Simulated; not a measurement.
All numbers below come from an electronic-structure code, DFT PBE, scalar-relativistic, plane waves, PAW. Cutoff 420 eV, Γ-centred meshes of about 0.25 Å⁻¹ or finer for metals and 0.3 Å⁻¹ for insulators (2π included), Gaussian smearing. Collinear spin where magnetic atoms keep a moment.

Relaxed structures of InCuO, with energies over the first row. Coordination counts O atoms around Cu and In (those within 1.25 times the shortest such distance or 1.15 times the sum of covalent radii; a plus sign parts nearer from farther groups; the shortest distance is added where it exceeds 1.18 times the sum of covalent radii).

```json
{"#": "1", "form": "Pmmn", "sites": "In 2b; Cu 2a; O 2a", "V (Å³/atom)": "15.0", "coordination": "In 4, Cu 1+1 from 2.8 Å", "ΔE (meV/atom)": "0", "moments": "no moments"}
{"#": "2", "form": "R3m", "sites": "In 3a; Cu 3a; O 3a", "V (Å³/atom)": "15.7", "coordination": "In 3, Cu 1", "ΔE (meV/atom)": "43", "moments": "no moments"}
```

A further structure, relaxed alike (no moments):

```cif
data_structure
_symmetry_space_group_name_H-M 'P 1'
_symmetry_Int_Tables_number 1
_cell_length_a 6.6676
_cell_length_b 6.6676
_cell_length_c 6.6676
_cell_angle_alpha 101.813
_cell_angle_beta 101.813
_cell_angle_gamma 126.197
_cell_volume 213.33
loop_
_atom_site_label
_atom_site_type_symbol
_atom_site_fract_x
_atom_site_fract_y
_atom_site_fract_z
_atom_site_occupancy
In1 In 0.24637 0.45812 0.21175 1
In2 In 0.54188 0.75363 0.78825 1
In3 In 0.24637 0.03462 0.78825 1
In4 In 0.96538 0.75363 0.21175 1
Cu1 Cu 0.59696 0.09696 0.19393 1
Cu2 Cu 0.90304 0.09696 0.50000 1
Cu3 Cu 0.90304 0.40304 0.80607 1
Cu4 Cu 0.59696 0.40304 0.50000 1
O1 O 0.34002 0.13210 0.20792 1
O2 O 0.86790 0.07582 0.20792 1
O3 O 0.92418 0.13210 0.79208 1
O4 O 0.86790 0.65998 0.79208 1
```

Problem. Place it among the others.

Solution. It is the highest, 127 meV/atom above row 1, with space group I-4m2 (No. 119) and 17.8 Å³/atom. Counting O atoms around Cu and In, this cell has In 1+2, Cu 2 and row 1 has In 4, Cu 1+1 from 2.8 Å. In has 1 O at 2.28 Å, 2 O at 2.59 Å and 2 Cu at 2.96 Å; around Cu lie 2 O at 1.88 Å, 2 Cu at 2.57 Å and 2 In at 2.96 Å; O is surrounded by 2 Cu at 1.88 Å, 1 In at 2.28 Å and 2 In at 2.59 Å.

No Hubbard U is applied to the 3d shell of Cu. Trial moments fell under 0.15 μB along the way in Pmmn and I-4m2; another start might hold them. Cells relaxed within their symmetry can be saddle points.

Wall time of the runs, where recorded: PBE cell relaxation (5 runs, 3 to 12 atoms), 3.4 to 23 min each on one thread; PBE phonon run, 22 min on 3 threads. They ran on Intel Xeon at 2.5 GHz (Skylake/Cascade Lake). Launch command of the longest: `dft run input.yaml --threads 1 --pin off --max-ram 2560MiB --backend cpu --events-out ev --progress --plain --runs-dir out`. This isn't a like-for-like benchmark. The hosts were shared, so the times are rough. The program was a development build.
